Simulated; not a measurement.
# A C vacancy and O started on a C site in diamond C, 31 atoms, charge −1

Wanted: the effect of changed settings on energy, forces, pressure and convergence.

Method: density functional theory, PAW datasets, plane waves.

## 1. The system as built

31 atoms (30 C, 1 O); a = 7.108 Å, b = 7.108 Å, c = 3.554 Å, α = 90.00°, β = 90.00°, γ = 90.00°. All atoms were shaken off their sites by about 0.10 Å along each axis. Defect site 1: (0.625, 0.625, 0.250). Defect site 2: (0.500, 0.500, 0.000). Starting moments add up to 3 μB.

## 2. PBEsol on the given atoms

in.yaml reads:

```yaml
crystal:
  lattice:
    - [7.107606, 0.000000, 0.000000]
    - [0.000000, 7.107606, 0.000000]
    - [0.000000, 0.000000, 3.553803]
  atoms:
    - { symbol: C, position: [0.997675, 0.995329, 0.976985] }
    - { symbol: C, position: [0.976540, 0.502523, 0.012852] }
    - { symbol: C, position: [0.536125, 0.037793, 0.011082] }
    - { symbol: C, position: [0.107741, 0.107042, 0.280963] }
    - { symbol: C, position: [0.125813, 0.612841, 0.205609] }
    - { symbol: C, position: [0.635634, 0.133443, 0.231890] }
    - { symbol: C, position: [0.258392, 0.262185, 0.982651] }
    - { symbol: C, position: [0.228213, 0.726512, 0.015516] }
    - { symbol: C, position: [0.750739, 0.230276, 0.995402] }
    - { symbol: C, position: [0.766722, 0.763597, 0.018385], spin: 0.429 }
    - { symbol: C, position: [0.356719, 0.398351, 0.219433], spin: 0.429 }
    - { symbol: C, position: [0.379951, 0.877733, 0.243431] }
    - { symbol: C, position: [0.841941, 0.335912, 0.205482] }
    - { symbol: C, position: [0.886668, 0.866969, 0.250104] }
    - { symbol: C, position: [0.260844, 0.027166, 0.467978] }
    - { symbol: C, position: [0.237413, 0.486969, 0.476534] }
    - { symbol: C, position: [0.735729, 0.998152, 0.528852] }
    - { symbol: C, position: [0.748686, 0.525415, 0.521168], spin: 0.429 }
    - { symbol: C, position: [0.377810, 0.132342, 0.790990] }
    - { symbol: C, position: [0.369083, 0.608575, 0.749003], spin: 0.429 }
    - { symbol: C, position: [0.878079, 0.144857, 0.759133] }
    - { symbol: C, position: [0.879391, 0.632174, 0.718204] }
    - { symbol: C, position: [0.990385, 0.272507, 0.544810] }
    - { symbol: C, position: [0.000378, 0.736682, 0.464776] }
    - { symbol: C, position: [0.502566, 0.241182, 0.508656] }
    - { symbol: C, position: [0.510269, 0.756483, 0.465370], spin: 0.429 }
    - { symbol: C, position: [0.152414, 0.362905, 0.725866] }
    - { symbol: C, position: [0.092755, 0.886427, 0.757189] }
    - { symbol: C, position: [0.617049, 0.352991, 0.735699], spin: 0.429 }
    - { symbol: C, position: [0.628600, 0.878093, 0.702743] }
    - { symbol: O, position: [0.500121, 0.479616, 0.994533], spin: 0.429 }
kpoints:
  mp_grid: { grid: [2, 2, 2], shift: [0.5, 0.5, 0.5] }
hamiltonian:
  xc: pbesol
total_charge: -1
magnetization:
  spin_polarized: true
scf:
  occupations: { method: fermi_dirac, width: 0.01 }
output:
  forces: true
  eigenvalues: true
  populations: true
  charged_corrections: { epsilon: 5.7 }
```

Run with:

```console
> dft run in.yaml --threads 8 --pin off --max-ram 13300MiB --runs-dir r --events-out ev --progress --plain
```

The base run's log is left out here. Its report gave:

```csv
item,value
plane waves,3535
k points,4
bands,97
electrons,127
SCF iterations,20
free energy (eV),-7911.3190
E at zero smearing (eV),-7911.3189
Fermi energy (eV),15.199
magnetisation (μB),1.000
largest force (eV/Å),24.183 on atom 13
monopole term (eV),0.521
```

It took 5.1 s on 8 threads of Arm Neoverse-V2, shared host; peak memory 0.87 GiB.

At a 2×2×2 mesh the filled levels end at 15.147 eV and the empty ones begin at 15.250 eV, a spacing of 0.10 eV.

Where the spin sits (Löwdin, μB): C18 +0.43, C10 +0.32, C26 +0.21, C3 +0.04, C2 +0.03, O31 -0.02.

## 3. Changed settings: functional PBE0

in.yaml, as its differences from that of step 2:

```diff
@@ -40,3 +40,3 @@
 hamiltonian:
-  xc: pbesol
+  xc: pbe0
 total_charge: -1
@@ -46,2 +46,3 @@
   occupations: { method: fermi_dirac, width: 0.01 }
+  max_iter: 100
 output:
@@ -49,3 +50,2 @@
   eigenvalues: true
-  populations: true
-  charged_corrections: { epsilon: 5.7 }
+  stress: true
```

Run with:

```console
> dft run in.yaml --threads 8 --pin off --max-ram 13300MiB --runs-dir r --events-out ev --progress --plain
```

What it wrote:

```text
Pseudopotentials: kind: paw
Functional definition: PBE0
  parameter a = 0.25
  parameter kappa = 0.804
  parameter beta = 0.06672455060314922
  exchange = (1 - a)*pbe_x(kappa = kappa, mu = beta*pi^2/3) + a*exact_x
  correlation = pbe_c(beta = beta)
Crystal: 31 atoms, lattice volume = 179.531 Å³
Basis set: ecut = 420 eV, 3535 PW (Γ), exchange–correlation on 96×96×48 points (8 copies of the dense FFT grid, shifted against one another)
Bands: 97, of which v1, the nominal top of the filled ones, is band 64 counted from 1 (63 counted from 0)
Symmetry: 1 space group operations
Space group: P1 (ITA 1), of the structure as read, at distance tolerance 5.6e-5 Å
Magnetic group: BNS 1.1 (UNI 1), of the structure as read, at distance tolerance 5.6e-5 Å
k-points: 4 of 8 (time reversal used)
Non-local potential: C, projectors of the file, l = 0: 2, l = 1: 2, l = 2: 1
Non-local potential: O, projectors of the file, l = 0: 2, l = 1: 2, l = 2: 1
PAW form: soft (Blöchl's): semilocal exchange-correlation on the pseudo side does not see the compensation charge
PAW frozen core: C, regenerated for the run's functional, and the local potential with it (the file was generated under x = pbe(κ = 0.804, μ = 0.2195149727645171), c = pbe(β = 0.06672455060314922))
PAW frozen core: O, regenerated for the run's functional, and the local potential with it (the file was generated under x = pbe(κ = 0.804, μ = 0.2195149727645171), c = pbe(β = 0.06672455060314922))
PAW one-centre angular grid: C, 110 points (default); XC on 64 Gauss nodes
PAW one-centre angular grid: O, 110 points (default); XC on 64 Gauss nodes
Initial density: superposition of atomic densities (chi_scale 0.1, normalization cell, long waves kept (reshape's long-wave potential 0.71 eV rms))
Starting moments: Σ|m| = 3.003 μB on 7 of 31 sites
Initial wavefunctions: pseudopotential atomic-orbital guess
Functional: x = pbe(κ = 0.804, μ = 0.2195149727645171), c = pbe(β = 0.06672455060314922), warm-up for x = 0.75 pbe(κ = 0.804, μ = 0.2195149727645171) + 0.25 exact, c = pbe(β = 0.06672455060314922)
iter 1 solved again at ethr=5.11e-2 eV; its pass at ethr=1.00e-1 eV (dr2=6.49e1 eV) is discarded
SCF iter   1: F=—  HF=-8058.807478 eV  |F-HF|=—  |Δ(HF+E_count)|=         —  Δρ=9.19e-2 (↑9.19e-2 ↓8.51e-2)  dr2=6.49e1  dr2_m=4.74e-1  M=0.988 μB ∫|m|=1.194 μB  β_m=0.30  ethr=5.11e-2  ⟨swp⟩=2.0  Hψ=4251  notcnv=0
preconditioner: auto → none  [insulator: Δε(μ)=0.074 eV  Ē_g=16.328 eV  σ=0.010 eV  W_gap=0.95  n_scr=50 (ndim 8)  ℏωp=31.2 eV  f_vac=0.000  D(μ)=1.17/eV (n_scr^D=4)]
SCF iter   2: F=—  HF=-8046.412108 eV  |F-HF|=—  |Δ(HF+E_count)|=    1.24e1  Δρ=6.03e-2 (↑5.55e-2 ↓6.03e-2)  dr2=2.90e1  dr2_m=1.63e-1  M=0.986 μB ∫|m|=1.095 μB  β_m=0.30  ethr=5.11e-2  ⟨swp⟩=5.0  Hψ=2106  notcnv=0
SCF iter   3: F=—  HF=-8044.447911 eV  |F-HF|=—  |Δ(HF+E_count)|=    1.96e0  Δρ=4.05e-2 (↑3.96e-2 ↓4.05e-2)  dr2=1.47e1  dr2_m=1.64e-1  M=0.601 μB ∫|m|=0.774 μB  β_m=0.30  ethr=2.29e-2  ⟨swp⟩=5.4  Hψ=1987  notcnv=0
SCF iter   4: F=—  HF=-8041.902145 eV  |F-HF|=—  |Δ(HF+E_count)|=    2.55e0  Δρ=1.83e-2 (↑1.83e-2 ↓1.79e-2)  dr2=2.30e0  dr2_m=9.03e-2  M=1.000 μB ∫|m|=1.099 μB  β_m=0.30  ethr=1.15e-2  ⟨swp⟩=5.8  Hψ=1909  notcnv=0  defer=1
SCF iter   5: F=—  HF=-8041.721312 eV  |F-HF|=—  |Δ(HF+E_count)|=   1.81e-1  Δρ=9.53e-3 (↑9.53e-3 ↓8.75e-3)  dr2=5.10e-1  dr2_m=5.08e-2  M=1.000 μB ∫|m|=1.073 μB  β_m=0.30  ethr=1.81e-3  ⟨swp⟩=5.2  Hψ=1985  notcnv=0
SCF iter   6: F=—  HF=-8041.706808 eV  |F-HF|=—  |Δ(HF+E_count)|=   1.45e-2  Δρ=6.80e-3 (↑5.68e-3 ↓6.80e-3)  dr2=9.12e-2  dr2_m=3.59e-2  M=1.000 μB ∫|m|=1.107 μB  β_m=0.30  ethr=4.01e-4  ⟨swp⟩=5.2  Hψ=1883  notcnv=0
SCF iter   7: F=—  HF=-8041.721027 eV  |F-HF|=—  |Δ(HF+E_count)|=   1.42e-2  Δρ=4.43e-3 (↑4.43e-3 ↓3.81e-3)  dr2=2.60e-2  dr2_m=2.02e-2  M=1.000 μB ∫|m|=1.111 μB  β_m=0.30  ethr=7.18e-5  ⟨swp⟩=5.6  Hψ=1934  notcnv=0  defer=1
SCF iter   8: F=—  HF=-8041.730182 eV  |F-HF|=—  |Δ(HF+E_count)|=   9.16e-3  Δρ=3.25e-3 (↑3.25e-3 ↓2.84e-3)  dr2=6.16e-3  dr2_m=1.34e-2  M=1.000 μB ∫|m|=1.128 μB  β_m=0.30  ethr=2.05e-5  ⟨swp⟩=5.8  Hψ=1922  notcnv=0  defer=1
SCF iter   9: F=—  HF=-8041.736268 eV  |F-HF|=—  |Δ(HF+E_count)|=   6.09e-3  Δρ=2.52e-3 (↑2.26e-3 ↓2.52e-3)  dr2=1.23e-3  dr2_m=9.12e-3  M=1.000 μB ∫|m|=1.157 μB  β_m=0.30  ethr=4.85e-6  ⟨swp⟩=5.5  Hψ=1849  notcnv=0
[... 2 lines left out ...]
spin-set hold released at iteration 10 (site moments contracting): the magnetisation degrees of freedom join the quasi-Newton model from the next iteration; the mixer history was flushed
[... 9 lines left out ...]
Initial density: handed on by an earlier stage of this run
Starting moments: Σ|m| = 3.003 μB on 7 of 31 sites; this step starts from the density that it was given
Initial wavefunctions: those handed on with the density
Functional: x = 0.75 pbe(κ = 0.804, μ = 0.2195149727645171) + 0.25 exact, c = pbe(β = 0.06672455060314922)
Frozen-core exchange: fock
[... from here the SCF cycle lines were not kept, up to the last twenty ...]
preconditioner: auto → none  [insulator: Δε(μ)=0.702 eV  Ē_g=19.343 eV  σ=0.010 eV  W_gap=1.00  n_scr=50 (ndim 8)  ℏωp=31.2 eV  f_vac=0.000  D(μ)=0.00/eV (n_scr^D=0)]
hybrid outer 1: dexx = +3.985e-1 eV, tail = 4.22e-4 eV
preconditioner: auto → none  [insulator: Δε(μ)=1.135 eV  Ē_g=19.359 eV  σ=0.010 eV  W_gap=1.00  n_scr=50 (ndim 8)  ℏωp=31.2 eV  f_vac=0.000  D(μ)=0.00/eV (n_scr^D=0)]
[... 2 lines left out ...]
SCF 3 converged in 15 iterations: F = -8043.119043 eV  dr2 = 5.42e-9
  Residual-converged pass: ⟨swp⟩=2.6  Hψ=1289  notcnv=0  max |occ|·‖R‖ = 1.5e-6 eV (tolerance 1.6e-6 eV)  dr2=5.41e-9  dr2_m=7.43e-10  dr2_onsite=6.71e-11  max |Δocc| = 0.0e0
hybrid outer 2: dexx = +5.707e-4 eV, tail = 2.53e-6 eV, Δε = 1.45e-2 eV (about 3.59e-3 eV left of the loop's levels), ΔF = 2.59e-2 eV/Å (tail 5.39e-2)
[... 1 line left out ...]
preconditioner: auto → none  [insulator: Δε(μ)=1.140 eV  Ē_g=19.359 eV  σ=0.010 eV  W_gap=1.00  n_scr=50 (ndim 8)  ℏωp=31.2 eV  f_vac=0.000  D(μ)=0.00/eV (n_scr^D=0)]
[... 1 line left out ...]
SCF iter   3: F=—  HF=-8043.119044 eV  |F-HF|=—  |Δ(HF+E_count)|=   5.11e-9  Δρ=1.60e-6 (↑1.00e-6 ↓1.60e-6)  dr2=2.43e-9  dr2_m=2.02e-9  M=1.000 μB ∫|m|=1.268 μB  β_m=0.73  ethr=3.94e-12  ⟨swp⟩=4.0  Hψ=1438  notcnv=0  defer=4
SCF iter   4: F=—  HF=-8043.119044 eV  |F-HF|=—  |Δ(HF+E_count)|=   5.82e-9  Δρ=1.00e-6 (↑5.04e-7 ↓1.00e-6)  dr2=4.14e-9  dr2_m=7.04e-10  M=1.000 μB ∫|m|=1.268 μB  β_m=0.73  ethr=1.29e-12 (applied; sched 1.19e-12)  ⟨swp⟩=4.2  Hψ=1799  notcnv=0
SCF iter   5: F=—  HF=-8043.119044 eV  |F-HF|=—  |Δ(HF+E_count)|=   2.91e-9  Δρ=7.45e-7 (↑4.16e-7 ↓7.45e-7)  dr2=1.81e-9  dr2_m=4.45e-10  M=1.000 μB ∫|m|=1.268 μB  β_m=0.87  ethr=1.28e-12 (applied; sched 1.19e-12)  ⟨swp⟩=4.2  Hψ=1771  notcnv=0
SCF iter   6: F=—  HF=-8043.119044 eV  |F-HF|=—  |Δ(HF+E_count)|=   1.95e-9  Δρ=4.94e-7 (↑3.97e-7 ↓4.94e-7)  dr2=1.61e-9  dr2_m=2.36e-10  M=1.000 μB ∫|m|=1.268 μB  β_m=0.93  ethr=1.19e-12 (applied; sched 1.00e-12)  ⟨swp⟩=3.6  Hψ=1624  notcnv=0
SCF iter   7: F=—  HF=-8043.119044 eV  |F-HF|=—  |Δ(HF+E_count)|=   3.86e-9  Δρ=6.32e-7 (↑4.63e-7 ↓6.32e-7)  dr2=4.69e-9  dr2_m=2.22e-10  M=1.000 μB ∫|m|=1.268 μB  β_m=0.79  ethr=1.26e-12 (applied; sched 1.00e-12)  ⟨swp⟩=4.0  Hψ=1746  notcnv=0  recentre
SCF iter   8: F=—  HF=-8043.119044 eV  |F-HF|=—  |Δ(HF+E_count)|=   2.15e-9  Δρ=6.49e-7 (↑3.37e-7 ↓6.49e-7)  dr2=2.25e-9  dr2_m=2.16e-10  M=1.000 μB ∫|m|=1.268 μB  β_m=0.76  ethr=1.27e-12 (applied; sched 1.00e-12)  ⟨swp⟩=4.0  Hψ=1782  notcnv=0
SCF iter   9: F=—  HF=-8043.119044 eV  |F-HF|=—  |Δ(HF+E_count)|=   6.72e-9  Δρ=5.18e-7 (↑5.18e-7 ↓3.57e-7)  dr2=1.73e-9  dr2_m=1.32e-10  M=1.000 μB ∫|m|=1.268 μB  β_m=0.71  ethr=1.55e-12 (applied; sched 1.00e-12)  ⟨swp⟩=5.0  Hψ=2108  notcnv=0
SCF iter  10: F=—  HF=-8043.119044 eV  |F-HF|=—  |Δ(HF+E_count)|=  5.65e-10  Δρ=2.93e-7 (↑2.83e-7 ↓2.93e-7)  dr2=4.36e-10  dr2_m=1.07e-10  M=1.000 μB ∫|m|=1.268 μB  β_m=0.76  ethr=1.32e-12 (applied; sched 1.00e-12)  ⟨swp⟩=4.0  Hψ=1821  notcnv=0
SCF iter  11: F=—  HF=-8043.119044 eV  |F-HF|=—  |Δ(HF+E_count)|=  4.34e-10  Δρ=2.75e-7 (↑1.77e-7 ↓2.75e-7)  dr2=6.85e-10  dr2_m=4.41e-11  M=1.000 μB ∫|m|=1.268 μB  β_m=0.63  ethr=1.07e-12 (applied; sched 1.00e-12)  ⟨swp⟩=3.5  Hψ=1470  notcnv=0
SCF iter  12: F=-8043.119044 eV  HF=-8043.119044 eV  |F-HF|=7.82e-11  |Δ(HF+E_count)|=  1.37e-10  Δρ=1.28e-7 (↑1.18e-7 ↓1.28e-7)  dr2=1.07e-10  dr2_m=1.70e-11  M=1.000 μB ∫|m|=1.268 μB  ethr=1.18e-12 (applied; sched 1.00e-12)  ⟨swp⟩=3.8  Hψ=1578  notcnv=0
SCF 4 converged in 12 iterations: F = -8043.119044 eV  dr2 = 1.07e-10
  Residual-converged pass: ⟨swp⟩=2.2  Hψ=1254  notcnv=0  max |occ|·‖R‖ = 2.9e-7 eV (tolerance 4.3e-7 eV)  dr2=1.08e-10  dr2_m=1.71e-11  dr2_onsite=1.46e-12  max |Δocc| = 0.0e0
hybrid outer 3: dexx = +5.703e-7 eV, tail = 6.43e-9 eV, Δε = 2.94e-4 eV (about 1.20e-4 eV left of the loop's levels), ΔF = 9.64e-4 eV/Å (tail 5.25e-4)
this state was not tested for a lower state beside it, because the functional holds exact exchange (a hybrid, or Hartree-Fock), whose exchange loop this test does not read (fock_operator); the stability check (scf.self_checks: high) cannot read this state: a pseudopotential is PAW: the check reads norm-conserving sets alone
hybrid SCF converged: 3 outer / 39 inner (+21 warm-up), last move |dexx| = 5.70e-7 eV, tail = 6.43e-9 eV
Magnetization: 1.0000 μB (64.0000 up, 63.0000 down)
Absolute magnetization: 1.2691 μB (∫|ρ↑−ρ↓|, with the PAW one-centre terms)
Spin contamination: 0.0304 ħ² per cell (⟨S²⟩ above its minimum at these occupations)
Per-site moments (μB) at R_I (Å): [(0.008276081521160389, 0.5324215823088448), (0.024751119654370705, 0.6131873201789767), (0.0029931634207103625, 0.5182065022503497), (0.001568093125100996, 0.5757584796733949), (9.327193089654673e-5, 0.52807105394685), (0.003795426786970893, 0.5182065022503497), (0.003259892757599391, 0.5704799788248234), (-0.00015086432310741177, 0.52807105394685), (0.0057548685 [...]
Free energy (F): -8043.119044 eV
Harris-Foulkes:  -8043.119044 eV  (|F-HF|=7.82e-11)
Internal energy: -8043.119044 eV  (E = F + TS)
E sigma→0 (E₀):  -8043.119044 eV
Fermi energy:    15.552136 eV
--- Per-component energies (eV) ---
  E_band       = 230.579248
  E_kinetic    = 2992.652931
  E_local      = -2486.715729  (includes V_loc(G=0)·N_el)
  E_nonlocal   = 858.029261
  E_hartree    = 634.550641
  E_xc         = -1203.167868
  E_vxc        = -1494.275134  (∫ρ·V_xc dr)
  E_exx        = -347.293751  (= α·E_x^exact, valence–valence)
  E_paw        = -3137.426380  (= ΣΔE_a)
  E_vpaw       = -213.628441  (= ΣTr[D̂ρ^β])
  E_aug_tail   = 0.002655  (compensation charges beyond the density's cutoff)
  E_ewald      = -5353.209642
  E_core_change = -0.541164  (= ΣΔE_core)
  E_smearing   = -0.000000  (= −TS)
  E_closure    = 0.000000  (closes the sum)
  E_deformation_potential = -20.991244  (in the stress; not in F)
  Σ components = -8043.119044   (vs F -8043.119044, Δ=0.00e0)
--- Forces (eV/Å), atoms counted from 1 ---
  atom   1  C     -3.47224188     6.06986012     8.22977109
  atom   2  C      2.29013931    -2.48152681    -3.80565370
  atom   3  C    -13.74973307   -13.29287611    -7.73806104
  atom   4  C      2.06111129     5.90684309    -3.68439100
  atom   5  C     -8.26068101    -3.42496695    10.53748412
  atom   6  C      0.58782646    -1.01331904    10.69148874
  atom   7  C     -1.63607266    -1.78737920     2.96775735
  atom   8  C      9.27817312     8.67639891    -7.55316787
  atom   9  C     -5.32592265     1.49218800    -4.94545395
  atom  10  C     -2.24561269    -2.83246823    -6.09044922
  atom  11  C      5.23371185    -8.46002137     1.57501139
  atom  12  C      0.00375627    -0.26776138     1.23748400
  atom  13  C     13.19343166    18.17109788    11.90959847
  atom  14  C     -3.61652361     2.65958842    -1.23379984
  atom  15  C     -1.00055189    -7.05097356     5.28857442
  atom  16  C      4.14876556     5.66802343     0.35903062
  atom  17  C      9.73381662     4.83062128    -8.23745777
  atom  18  C     -4.34954496    -7.01689244    -3.33396983
  atom  19  C      2.76172738    -0.61168459    -5.73554351
  atom  20  C      0.18135822     4.94568475    -3.17159497
  atom  21  C     -0.81761100    -7.92985050    -0.79982715
  atom  22  C     -0.59537969    -1.10765882     5.06925471
  atom  23  C     -0.09660765    -6.86673643    -7.04787250
  atom  24  C      1.27146947     4.07135414     3.06715086
  atom  25  C     -1.72407568     3.48027929    -2.70616542
  atom  26  C     -3.86959866    -0.21871128     4.11787723
  atom  27  C     -9.29202796     2.42060916     0.08594008
  atom  28  C     10.59184328    -8.73506921    -6.95989270
  atom  29  C      3.92027923     5.89274207     0.51624418
  atom  30  C     -2.61494702    -3.40750795     8.66704695
  atom  31  O     -2.59029036     2.22010581    -1.27642457
  max |Σ_I F_I| component: 1.27e-5 eV/Å
--- Stress (GPa, compression-positive) ---
       28.809726      14.013261      -6.311026
       14.013266      24.059638       7.076288
       -6.311024       7.076288      25.799264
  P = ⅓ Tr σ = 26.2229 GPa (262.229 kbar)
--- Band table (eV; the first three rows and the last of 8) ---
  k-point 0 ↑: bands = [... 51 lower levels ..., "7.7997", "8.0517", "8.1736", "8.6583", "9.1077", "9.3085", "9.9984", "10.1719", "10.6867", "11.2825", "11.5470", "13.6132", "14.4271", "16.2917", "17.4105", "17.5419", "17.9353", "18.3044", "18.4565", "18.8600", "18.9568", "19.1448", "19.6524", "19.7194", ... 22 higher levels ...]
  k-point 1 ↑: bands = [... 51 lower levels ..., "7.7944", "8.1569", "8.3419", "8.5900", "9.0083", "9.3316", "10.0055", "10.2070", "10.6138", "11.3479", "11.6355", "13.5242", "14.2769", "16.3689", "17.1842", "17.5221", "17.7181", "18.3132", "18.6569", "18.8449", "18.9307", "19.1494", "19.6151", "19.7638", ... 22 higher levels ...]
  k-point 2 ↑: bands = [... 51 lower levels ..., "7.6763", "8.2336", "8.4024", "8.5646", "9.0553", "9.5560", "9.7529", "10.2017", "10.6025", "11.3610", "11.8547", "13.3288", "14.2843", "16.6403", "17.2076", "17.4677", "17.7682", "18.0782", "18.1425", "18.6605", "18.9817", "19.1891", "19.5062", "19.8598", ... 22 higher levels ...]
  k-point 3 ↓: bands = [... 51 lower levels ..., "7.8077", "8.3028", "8.5200", "8.7653", "9.2409", "9.4601", "9.9875", "10.4400", "10.8073", "11.5479", "12.1335", "14.5742", "16.4124", "16.8589", "17.3616", "17.5773", "17.8784", "18.1665", "18.5051", "18.6247", "19.1144", "19.3064", "19.4397", "19.9486", ... 22 higher levels ...]
```

Run time: 71 s. Hardware: 8 threads of Arm Neoverse-V2, shared host; peak memory 1.9 GiB.

Change from the base: forces by 0.446 eV/Å rms; frontier spacing 1.14 eV (base 0.10). Total energies of different functionals, charges or dispersion terms don't compare.

## 4. Variant: 4 extra bands

in.yaml, as its differences from that of step 3:

```diff
@@ -40,3 +40,3 @@
 hamiltonian:
-  xc: pbe0
+  xc: pbesol
 total_charge: -1
@@ -46,3 +46,4 @@
   occupations: { method: fermi_dirac, width: 0.01 }
-  max_iter: 100
+  max_iter: 70
+  n_extra_bands: 4
 output:
```

Run with:

```console
> dft run in.yaml --threads 8 --pin off --max-ram 13300MiB --runs-dir r --events-out ev --progress --plain
```

What it wrote, shortened:

```text
scf.n_extra_bands = 4 over 64 filled bands (N_el = 127.0): the run solves 68 bands
[... 1 set-up line as earlier in the session ...]
Functional definition: PBEsol
[...]
Crystal: 31 atoms, lattice volume = 179.531 Å³
Basis set: ecut = 420 eV, 3535 PW (Γ), exchange–correlation on 96×96×48 points (8 copies of the dense FFT grid, shifted against one another)
Bands: 68, of which v1, the nominal top of the filled ones, is band 64 counted from 1 (63 counted from 0)
[... 2 set-up lines as earlier in the session ...]
Magnetic group: BNS 1.1 (UNI 1), of the structure as read, at distance tolerance 5.6e-5 Å
k-points: 4 of 8 (time reversal used)
[...]
Starting moments: Σ|m| = 3.003 μB on 7 of 31 sites
[...]
Spin contamination: 0.0989 ħ² per cell (⟨S²⟩ above its minimum at these occupations)
[...]
Free energy (F): -7911.319002 eV
[...]
E sigma→0 (E₀):  -7911.318907 eV
Entropy (-TS):   -0.000190 eV (-0.006 meV/atom)
Fermi energy:    15.198640 eV
[...]
--- Forces (eV/Å), atoms counted from 1 ---
  atom   1  C     -3.21930079     5.74024763     7.68330605
  atom   2  C      1.95233979    -2.19745387    -3.30261346
  atom   3  C    -13.02828976   -12.62109522    -7.56144482
  atom   4  C      1.81618651     5.23838304    -3.44232773
  atom   5  C     -7.81733771    -3.55821985     9.76562192
  atom   6  C      0.58587687    -0.81038526    10.29226413
  atom   7  C     -1.42259999    -1.52214634     2.80647997
  atom   8  C      9.11439969     8.20898306    -7.38901203
[...]
--- Stress (GPa, compression-positive) ---
       30.431599      13.643802      -4.059741
       13.643804      28.840028       5.350926
       -4.059740       5.350926      28.890655
  P = ⅓ Tr σ = 29.3874 GPa (293.874 kbar)
--- Band table (eV; the first three rows and the last of 8) ---
[...]
```

Run time: 3.8 s. Hardware: 8 threads of Arm Neoverse-V2, shared host; peak memory 0.76 GiB.

Change from the base: energy 0.0 meV/atom; forces by 0.000 eV/Å rms; frontier spacing 0.10 eV (base 0.10).

(Continued in part 2 of 2.)
